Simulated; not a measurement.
Pressure against volume in MgGa2O2

It was reached by relaxing an invented guess, and it needn't be the stable form of this composition.

Method: DFT PBE, scalar-relativistic, plane waves, PAW. Settings of the last relaxation (5-atom cell): 420 eV, 10×10×4 k points, Gaussian smearing of 0.10 eV, no spin polarisation.

```yaml
crystal:
  lattice:
    - [3.33118, 0.00000, 0.00000]
    - [-1.66559, 2.88488, 0.00000]
    - [0.00000, 0.00000, 7.29554]
  atoms:
    - { symbol: Mg, position: [0.00000, 0.00000, 0.00000] }
    - { symbol: Ga, position: [0.33333, 0.66667, 0.61069] }
    - { symbol: Ga, position: [0.66667, 0.33333, 0.38931] }
    - { symbol: O, position: [0.33333, 0.66667, 0.85813] }
    - { symbol: O, position: [0.66667, 0.33333, 0.14187] }
```

The cell was set to several volumes, with shape and atoms relaxed at each where symmetry leaves them free. Pressure is positive in compression, and energies count from the lowest row. No row has a gap on its mesh.

| row | V (Å³/atom) | P (GPa) | ΔE (meV/atom) |
| --- | --- | --- | --- |
| 1 | 12.339 | 12.97 | 61.2 |
| 2 | 12.760 | 8.94 | 32.5 |
| 3 | 13.181 | ? | ? |
| 4 | 13.601 | 2.53 | 3.2 |
| 5 | 14.022 | 0.00 | 0.0 |
| 6 | 14.443 | -2.17 | 2.9 |
| 7 | 14.863 | -4.00 | 11.1 |
| 8 | 15.424 | -5.91 | 28.7 |

**Question.** Find B = −V·ΔP/ΔV from rows 4 and 6 and from rows 1 and 2, and from the two its slope B′ and its value B0 at zero pressure.

**Answer.** Rows 4 and 6 give −(13.601 + 14.443)/2 × (-2.17 − (2.53))/(14.443 − 13.601) = 78.3 GPa at a mean pressure of 0.18 GPa. Rows 1 and 2 give −(12.339 + 12.760)/2 × (8.94 − (12.97))/(12.760 − 12.339) = 120.1 GPa at a mean pressure of 10.96 GPa. So B′ = (120.1 − 78.3)/(10.96 − (0.18)) = 3.88 and B0 = 78.3 − 3.88 × (0.18) = 77.6 GPa. A third-order Birch–Murnaghan fit to all the energies gives B0 = 77.6 GPa and B′ = 4.3.

**Question.** Estimate the pressure and energy of row 3.

**Answer.** From row 5, V0 = 14.022 × (1 + (0.00)/77.6) = 14.022 Å³/atom. Murnaghan's form P = (B0/B′)·[(V0/V)^B′ − 1] gives (77.6/3.88) × [(14.022/13.181)^3.88 − 1] = 5.42 GPa; the computed pressure is 5.48 GPa, so the estimate is off by -0.06 GPa. The work of compression from row 4, with the mean of the two pressures, gives ΔE = 3.2 + (5.42 + 2.53)/2 × (13.601 − 13.181)/160.2 × 1000 = 13.6 meV/atom (1 eV/Å³ = 160.2 GPa); the computed value is 13.7 meV/atom.

All volumes keep the k mesh of the relaxed cell. A later test with randomly moved atoms came back to the same energy, though modes that don't fit the test's cell weren't probed.

Wall-clock times with 5 atoms in the input, where recorded: PBE fixed-volume relaxation (7 runs), 41 to 52 s each; PBE cell relaxation (2 runs), 24 to 66 s each. They ran on one thread of Arm Neoverse V2. Launch command: `dft run input.yaml --threads 1 --pin off --max-ram 2560MiB --backend cpu --events-out ev --progress --plain --runs-dir out`. The times give a sense of scale, and aren't a controlled comparison. The hosts were shared, and the program was a development build.
